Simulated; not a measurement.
## InGa3P4 (quasi-random alloy, started on the GaP lattice) (P1): the gap up the ladder of methods

What gap does each level of theory give for InGa3P4 (quasi-random alloy, started on the GaP lattice) (P1), and in what time?

Main program and level: unnamed code; density functionals, hybrids and G0W0, plane waves, PAW.

### 1. Set-up

The cell holds 32 atoms: 4 In, 12 Ga and 16 P. Cell: a = 9.523 Å, b = 9.517 Å, c = 9.526 Å, α = 109.5°, β = 109.5°, γ = 109.5°. It derives from GaP.

The structure was relaxed with LDA. The runs that relaxed it are not among those shown.

The logs state that the PAW files were generated under PBE.

### 2. LDA on the 4×4×4 mesh

Levels along a band path and on the mesh show where this functional puts the band edges.

This step: DFT, LDA, plane waves, PAW; PAW set soft_1.

Input file input.yaml:

```yaml
crystal:
  lattice:
    - [-5.4990106525, 5.497894163, -5.4972628459]
    - [5.493604961, 5.4927249869, 5.4974993613]
    - [5.5012315236, -5.4981306784, -5.4997202324]
  atoms:
    - { symbol: In, position: [0.0019458601, 0.0010485394, 0.0035794482] }
    - { symbol: Ga, position: [0.2507488864, 0.5020914531, 0.2534075112] }
    - { symbol: In, position: [0.4938946373, -0.0056831637, 0.4965860503] }
    - { symbol: In, position: [0.748077928, 0.5021559078, 0.7507287555] }
    - { symbol: Ga, position: [0.7481997899, 0.2526713718, 0.0104032086] }
    - { symbol: Ga, position: [-0.0016940216, 0.7480789034, 0.2546440661] }
    - { symbol: Ga, position: [0.2479048955, 0.2519141024, 0.4996798867] }
    - { symbol: Ga, position: [0.4941599439, 0.7480843229, 0.7497000094] }
    - { symbol: Ga, position: [0.5018625424, 0.5015065561, 0.0037831403] }
    - { symbol: Ga, position: [0.7483323934, -0.0025961675, 0.2462066757] }
    - { symbol: Ga, position: [0.0025737043, 0.5025314244, 0.4967742648] }
    - { symbol: Ga, position: [0.25320592, -0.0016667565, 0.7504794093] }
    - { symbol: Ga, position: [0.2568616695, 0.7521916396, -0.0003422695] }
    - { symbol: Ga, position: [0.5016300935, 0.2519430016, 0.2456523938] }
    - { symbol: Ga, position: [0.7470611316, 0.7431338398, 0.4904966196] }
    - { symbol: In, position: [0.0062866008, 0.2516439798, 0.7503198777] }
    - { symbol: P, position: [-0.0017302411, 0.2635245368, 0.013416691] }
    - { symbol: P, position: [0.2333720999, 0.735138717, 0.2334534135] }
    - { symbol: P, position: [0.4853396895, 0.2482116086, 0.4831495768] }
    - { symbol: P, position: [0.7353946339, 0.7533434159, 0.7351092095] }
    - { symbol: P, position: [0.7493612509, 0.5010228203, 0.0144281468] }
    - { symbol: P, position: [-0.0006991982, -0.00199532, 0.2632306577] }
    - { symbol: P, position: [0.2490575991, 0.501097549, 0.4998139382] }
    - { symbol: P, position: [0.5027561724, 0.0011205473, 0.764151043] }
    - { symbol: P, position: [0.5025745965, 0.7477614367, -0.0004418345] }
    - { symbol: P, position: [0.7521665876, 0.2509465958, 0.2568398712] }
    - { symbol: P, position: [0.0022505556, 0.7505775931, 0.5027353385] }
    - { symbol: P, position: [0.2684932262, 0.2506345293, 0.7521233903] }
    - { symbol: P, position: [0.2630512408, 0.0008513849, -0.000174277] }
    - { symbol: P, position: [0.495445328, 0.4973517572, 0.2461339153] }
    - { symbol: P, position: [0.7488676964, -0.0132224087, 0.486108397] }
    - { symbol: P, position: [0.0132467873, 0.5145862824, 0.7478234751] }
kpoints:
  mp_grid: { grid: [4, 4, 4] }
  band_path:
    path:
      - [[0.0, 0.0, 0.0], [0.5, 0.0, 0.0]]
      - [[0.0, 0.5, 0.0], [0.0, 0.0, 0.0], [0.0, 0.0, 0.5]]
      - [[0.5, 0.5, 0.5], [0.0, 0.0, 0.0]]
    npoints: 6
hamiltonian:
  xc: lda
  pseudopotentials: { kind: paw, paw: { folder: soft_1 }, xc_functional: pbe }
scf:
  occupations: { method: fermi_dirac, width: 0.02 }
  n_extra_bands: 14
output:
  eigenvalues: true
```

On the command line:

```console
$ dft run input.yaml --threads 32 --pin off --max-ram 82944MiB --backend cuda --events-out ev --progress --plain --runs-dir out --devices 1 --max-vram 78GiB
```

Numbers of over 12 decimals in the logs are rounded to 6 here.

What it wrote:

```text
scf.n_extra_bands = 14 over 144 filled bands (N_el = 288.0): the run solves 158 bands
GPUs: using 1 of 1 available (devices: 1).
Engine: dft, aarch64-unknown-linux-gnu
Pseudopotentials: kind: paw
Pseudopotential: In, paw, valence charge 13, recommended cutoff 420 eV (normal), soft_1/In.paw
Pseudopotential: Ga, paw, valence charge 13, recommended cutoff 420 eV (normal), soft_1/Ga.paw
Pseudopotential: P, paw, valence charge 5, recommended cutoff 420 eV (normal), soft_1/P.paw
Functional definition: SPW92
  exchange = slater_x
  correlation = pw_c
concurrent solve slots: 18 of 32 are kept, ahead of what memory takes: no pass of the eigensolver takes more rounds on 18
device memory: the entry about to start is reckoned to put 25.2 GiB on a device that reports 157.9 GiB free (of which the cap on the GPU budget leaves the run 78.0 GiB)
GPU FFT provider: cuFFT
GPU libraries: cuBLAS 13.8.1, cuFFT 12.4.0, cuSOLVER 12.3.2
GPU matrix products: emulated (plane waves: as basis.precision tells), large ones in fixed point in workspaces of 1.00 GiB
Crystal: 32 atoms, lattice volume = 664.438 Å³
Basis set: ecut = 420 eV, 12887 PW (Γ)
Bands: 158, of which v1, the nominal top of the filled ones, is band 144 counted from 1 (143 counted from 0)
Symmetry: 1 space group operations
Space group: P1 (ITA 1), of the structure as read, at distance tolerance 8.7e-5 Å
k-points: 36 of 64 (time reversal used)
Non-local potential: In, projectors of the file, l = 0: 2, l = 1: 2, l = 2: 2, l = 3: 1
Non-local potential: Ga, projectors of the file, l = 0: 2, l = 1: 2, l = 2: 3, l = 3: 1
Non-local potential: P, projectors of the file, l = 0: 2, l = 1: 2, l = 2: 1
PAW form: soft (Blöchl's): semilocal exchange-correlation on the pseudo side does not see the compensation charge
PAW frozen core: In, regenerated for the run's functional, and the local potential with it (the file was generated under x = pbe(κ = 0.804, μ = 0.219515), c = pbe(β = 0.066725))
PAW frozen core: Ga, regenerated for the run's functional, and the local potential with it (the file was generated under x = pbe(κ = 0.804, μ = 0.219515), c = pbe(β = 0.066725))
PAW frozen core: P, regenerated for the run's functional, and the local potential with it (the file was generated under x = pbe(κ = 0.804, μ = 0.219515), c = pbe(β = 0.066725))
PAW one-centre angular grid: In, 590 points (default); XC on 64 Gauss nodes
PAW one-centre angular grid: Ga, 590 points (default); XC on 64 Gauss nodes
PAW one-centre angular grid: P, 110 points (default); XC on 64 Gauss nodes
Initial density: superposition of atomic densities (chi_scale 0.1, normalization cell, long waves kept (reshape's long-wave potential 0.03 eV rms))
Initial wavefunctions: pseudopotential atomic-orbital guess
GPU buffer pool allocated for 262144 grid points (all kernels)
GPU transforms: local potential and band sums: pruned to the plane-wave sphere, on 64×64×64
Functional: x = slater, c = lda
SCF iter   1: F=—  HF=-77942.610256 eV  |F-HF|=—  |Δ(HF+E_count)|=         —  Δρ=4.16e-2  dr2=1.12e1  ethr=3.10e-3  ⟨swp⟩=8.8  Hψ=26783  notcnv=0
preconditioner: auto → Resta (q_TF=auto, 2.373 Å⁻¹)  ε∞=4.7  [insulator: Δε(μ)=1.619 eV  Ē_g=12.741 eV  σ=0.020 eV  W_gap=1.00  n_scr=140 (ndim 8)  ℏωp=24.4 eV  f_vac=0.000  D(μ)=0.00/eV (n_scr^D=0)  ε∞_Penn≈4.7]
SCF iter   2: F=—  HF=-77940.024814 eV  |F-HF|=—  |Δ(HF+E_count)|=    2.59e0  Δρ=2.35e-2  dr2=3.05e0  ethr=3.10e-3  ⟨swp⟩=2.0  Hψ=8563  notcnv=0  defer=304
SCF iter   3: F=—  HF=-77939.377859 eV  |F-HF|=—  |Δ(HF+E_count)|=   6.47e-1  Δρ=5.10e-3  dr2=1.85e-1  ethr=1.06e-3  ⟨swp⟩=3.1  Hψ=10892  notcnv=0  defer=304
SCF iter   4: F=—  HF=-77939.234642 eV  |F-HF|=—  |Δ(HF+E_count)|=   1.43e-1  Δρ=2.22e-3  dr2=4.14e-2  ethr=6.41e-5  ⟨swp⟩=3.2  Hψ=10948  notcnv=0  defer=304
SCF iter   5: F=—  HF=-77939.224036 eV  |F-HF|=—  |Δ(HF+E_count)|=   1.06e-2  Δρ=8.16e-4  dr2=5.09e-3  ethr=1.44e-5  ⟨swp⟩=2.1  Hψ=10771  notcnv=0  defer=304
SCF iter   6: F=—  HF=-77939.223078 eV  |F-HF|=—  |Δ(HF+E_count)|=   9.58e-4  Δρ=2.48e-4  dr2=3.46e-4  ethr=1.77e-6  ⟨swp⟩=3.0  Hψ=10568  notcnv=0  defer=304
SCF iter   7: F=—  HF=-77939.223838 eV  |F-HF|=—  |Δ(HF+E_count)|=   7.60e-4  Δρ=3.53e-5  dr2=5.83e-6  ethr=1.20e-7  ⟨swp⟩=2.0  Hψ=8408  notcnv=0  defer=304
SCF iter   8: F=—  HF=-77939.224013 eV  |F-HF|=—  |Δ(HF+E_count)|=   1.75e-4  Δρ=1.20e-5  dr2=6.82e-7  ethr=2.03e-9  ⟨swp⟩=2.0  Hψ=10873  notcnv=0  defer=304
SCF iter   9: F=—  HF=-77939.224014 eV  |F-HF|=—  |Δ(HF+E_count)|=   9.90e-7  Δρ=8.09e-6  dr2=3.50e-7  ethr=3.47e-11  ⟨swp⟩=13.6  Hψ=24644  notcnv=0
SCF iter  10: F=-77939.224013 eV  HF=-77939.224013 eV  |F-HF|=5.10e-8  |Δ(HF+E_count)|=   2.57e-7  Δρ=2.42e-6  dr2=3.18e-8  ethr=3.47e-11  ⟨swp⟩=1.9  Hψ=16610  notcnv=0
SCF 1 converged in 10 iterations: F = -77939.224013 eV  dr2 = 3.18e-8
[...]
device memory: the entry about to start is reckoned to put 27.6 GiB on a device that reports 157.9 GiB free (of which the cap on the GPU budget leaves the run 78.0 GiB)
NSCF: frozen V_eff on 27 k-points
SCF converged after 10 iterations
Free energy (F): -77939.224013 eV
Harris-Foulkes:  -77939.224013 eV  (|F-HF|=5.10e-8)
Internal energy: -77939.224013 eV  (E = F + TS)
E sigma→0 (E₀):  -77939.224013 eV
Fermi energy:    7.936257 eV
--- Per-component energies (eV) ---
  E_band       = -900.791950
  E_kinetic    = 3342.428823
  E_local      = -25311.358992  (includes V_loc(G=0)·N_el)
  E_nonlocal   = 767.911030
  E_hartree    = 14254.293189
  E_xc         = -2487.735816
  E_vxc        = -2029.888324  (∫ρ·V_xc dr)
  E_paw        = -47738.256733  (= ΣΔE_a)
  E_vpaw       = -6178.457245  (= ΣTr[D̂ρ^β])
  E_aug_tail   = -0.002453  (compensation charges beyond the density's cutoff)
  E_ewald      = -20790.260603
  E_core_change = 23.757540  (= ΣΔE_core)
  E_smearing   = -0.000000  (= −TS)
  E_closure    = -0.000000  (closes the sum)
  Σ components = -77939.224013   (vs F -77939.224013, Δ=0.00e0)
--- Band table (eV; the first three rows and the last of 36) ---
[... rows of the band table ...]
```

Wall time 9.1 s (1 × NVIDIA GB200 (shared by 2 runs) with 32 threads of Arm Neoverse V2, shared host); peak memory 1.4 GiB.

Reading the cycles: dr2 is the Hartree energy of the density residual (eV), the measure of convergence; HF is the Harris–Foulkes estimate of the energy, which meets the free energy F at convergence.

This step gave:

| Property | Result |
| --- | --- |
| filled bands | 144 |
| gap | 1.314 eV |
| valence top at | Γ |
| conduction bottom at | R |
| least direct gap | 1.363 eV |

Over mesh and path the gap is 1.314 eV, in a supercell, where edges may be folded.

### 3. LDA+SOC on the 4×4×4 mesh

This run has two-component orbitals with spin-orbit coupling.

This step: DFT, LDA with spin-orbit coupling, plane waves, PAW; PAW set soft_1.

input.yaml: that of step 2 with these lines changed.

```diff
@@ -42,12 +42,17 @@
     path:
-      - [[0.0, 0.0, 0.0], [0.5, 0.0, 0.0]]
-      - [[0.0, 0.5, 0.0], [0.0, 0.0, 0.0], [0.0, 0.0, 0.5]]
-      - [[0.5, 0.5, 0.5], [0.0, 0.0, 0.0]]
-    npoints: 6
+      - [0.0, 0.0, 0.0]
+      - [0.5, 0.0, 0.0]
+      - [0.0, 0.5, 0.0]
+      - [0.0, 0.0, 0.5]
+      - [0.5, 0.5, 0.5]
+    npoints: 1
 hamiltonian:
   xc: lda
-  pseudopotentials: { kind: paw, paw: { folder: soft_1 }, xc_functional: pbe }
+  pseudopotentials: { kind: paw_fr, paw: { folder: soft_1 }, xc_functional: pbe }
 scf:
-  occupations: { method: fermi_dirac, width: 0.02 }
-  n_extra_bands: 14
+  occupations: { method: fixed }
+  n_extra_bands: 28
+magnetization:
+  noncollinear: true
+  spin_orbit: true
 output:
```

What it wrote:

```text
[...]
GPUs: using 1 of 1 available (devices: 1).
[...]
non-collinear run that drives no moment, with spin-orbit: no starting moment large enough to seed its density (crystal.atoms[].spin), no starting occupations that ask for one, no magnetisation constraint and no magnetic field, so the semilocal B_xc is pinned to zero
[...]
GPU FFT provider: cuFFT
GPU libraries: cuBLAS 13.8.1, cuFFT 12.4.0, cuSOLVER 12.3.2
[...]
Crystal: 32 atoms, lattice volume = 664.438 Å³
Basis set: ecut = 420 eV, 12887 PW (Γ)
Bands: 316, of which v1, the nominal top of the filled ones, is band 288 counted from 1 (287 counted from 0)
Symmetry: 1 space group operations + 1 with time reversal
[...]
k-points: 36 of 64 (time reversal used)
Projection manifold: j_resolved (fully-relativistic pseudo-atomic orbitals)
[...]
site 1: m = (+0.0000, +0.0000, +0.0000) μB, |m| = 0.0000 μB  (R = 0.96 Å)
  site 2: m = (+0.0000, +0.0000, +0.0000) μB, |m| = 0.0000 μB  (R = 1.02 Å)
  site 3: m = (+0.0000, +0.0000, +0.0000) μB, |m| = 0.0000 μB  (R = 1.02 Å)
  site 4: m = (+0.0000, +0.0000, +0.0000) μB, |m| = 0.0000 μB  (R = 0.96 Å)
  site 5: m = (+0.0000, +0.0000, +0.0000) μB, |m| = 0.0000 μB  (R = 0.96 Å)
  site 6: m = (+0.0000, +0.0000, +0.0000) μB, |m| = 0.0000 μB  (R = 0.96 Å)
  site 7: m = (+0.0000, +0.0000, +0.0000) μB, |m| = 0.0000 μB  (R = 0.96 Å)
[...]
site 28: m = (+0.0000, +0.0000, +0.0000) μB, |m| = 0.0000 μB  (R = 0.96 Å)
  site 29: m = (+0.0000, +0.0000, +0.0000) μB, |m| = 0.0000 μB  (R = 0.97 Å)
  site 30: m = (+0.0000, +0.0000, +0.0000) μB, |m| = 0.0000 μB  (R = 0.96 Å)
  site 31: m = (+0.0000, +0.0000, +0.0000) μB, |m| = 0.0000 μB  (R = 0.96 Å)
Free energy (F): -77947.533963 eV
[...]
Internal energy: -77947.533963 eV  (E = F + TS)
E sigma→0 (E₀):  -77947.533963 eV
Fermi energy:    7.298370 eV
[...]
--- Band table (eV; the first three rows and the last of 36) ---
[... rows of the band table ...]
[key lines of the parts left out:]
SCF converged after 10 iterations
Magnetization: |M| = 0.0000 μB,  M = (+0.0000, +0.0000, +0.0000) μB
```

The job ended after 10 s (1 × NVIDIA GB200 (shared by 2 runs) with 32 threads; peak memory 2.8 GiB; 2.2 min of CPU time).

Numbers from this step:

```
gap                  : 1.292 eV
valence top at       : Γ
conduction bottom at : R
least direct gap     : 1.341 eV
```

Over mesh and listed points the gap is 1.292 eV, in a supercell, where edges may be folded. LDA+SOC against LDA: 1.292 − 1.314 = −0.022 eV, with the same mesh, set of files (read in its fully relativistic form for the spin-orbit run) and cutoff, and both edges at the same k points. The spin-orbit run sees mesh and listed points alone, so its gap is an upper bound: the coupling can move an edge off these points, the more so as this crystal has no centre of inversion, and the change over the zone, its sign included where it is small, is not known.

### 4. HSE06 on the 2×2×2 mesh

HSE06 mixes in a quarter of exact exchange at short range.

This step: DFT, HSE06, plane waves, PAW; PAW set soft_1.

input.yaml: that of step 3 with these lines changed.

```diff
@@ -39,3 +39,3 @@
 kpoints:
-  mp_grid: { grid: [4, 4, 4] }
+  mp_grid: { grid: [2, 2, 2] }
   band_path:
@@ -49,10 +49,7 @@
 hamiltonian:
-  xc: lda
-  pseudopotentials: { kind: paw_fr, paw: { folder: soft_1 }, xc_functional: pbe }
+  xc: hse06
+  pseudopotentials: { kind: paw, paw: { folder: soft_1 } }
 scf:
   occupations: { method: fixed }
-  n_extra_bands: 28
-magnetization:
-  noncollinear: true
-  spin_orbit: true
+  n_extra_bands: 14
 output:
```

What it wrote:

```text
[...]
GPUs: using 1 of 1 available (devices: 1).
[...]
davidson cushion auto → on  (no smearing: the cushion is to keep the highest requested band from converging to the state above it; pin scf.eigensolver.cushion to override)
[...]
GPU FFT provider: cuFFT
GPU libraries: cuBLAS 13.8.1, cuFFT 12.4.0, cuSOLVER 12.3.2
[...]
Crystal: 32 atoms, lattice volume = 664.438 Å³
Basis set: ecut = 420 eV, 12887 PW (Γ)
[...]
Stability not checked: this state was not tested for a lower state beside it, because the functional holds exact exchange (a hybrid, or Hartree-Fock), whose exchange loop this test does not read (fock_operator; see scf.lower_state_search)
Free energy (F): -79920.858765 eV
Frozen-core exchange: fock
[...]
Internal energy: -79920.858765 eV  (E = F + TS)
E sigma→0 (E₀):  -79920.858765 eV
Fermi energy:    7.095062 eV
[...]
--- Band table (eV; the first three rows and the last of 8) ---
[... rows of the band table ...]
```

Wall time 23 s (1 × NVIDIA GB200 (shared by 2 runs) with 32 threads); peak memory 3 GiB; 4.7 min of CPU time.

Numbers from this step:

```yaml
gap: 2.160 eV
valence_top_at: Γ
conduction_bottom_at: Γ
least_direct_gap: 2.160 eV
exact_exchange_fraction: 0.25
```

Over mesh and listed points the gap is 2.160 eV, in a supercell, where edges may be folded. HSE06 against LDA: 2.160 − 1.314 = +0.846 eV. The runs also differ in mesh (4×4×4 and 2×2×2), and the conduction bottom lies at another k point, so how much of this comes from the functional alone is not known.

(Continued in part 2 of 2.)

[Paths, hosts, dates, memory and timing lines, banners, echoed tables and standing remarks are left out of the program output.]

[Logs are printed without paths, hosts, clocks, repeated set-up lines and the standing remarks that a program may print on its own settings, such as how far it seeks lower states.]

[Runs of the session that timed out or met a known fault of the program may be left out.]

[Cells called generated may have been cut or substituted from an entry of the Crystallography Open Database or the Materials Project.]

[Hosts, paths, dates, database ids (printed as entryN), source tags and the programs' standing remarks are cut or masked in the printed files.]

[Where an RPA ε∞ is given, it is that of the G0W0 mesh and is not shown converged in it. Names of k-points follow the symmetry that the program found, which can be lower than the space group named. Band edges on a path are those of the sampled points; other points can move an edge, and change direct to indirect where valleys lie close.]

[Hybrid gaps are those of their k-mesh and are not shown converged in it.]
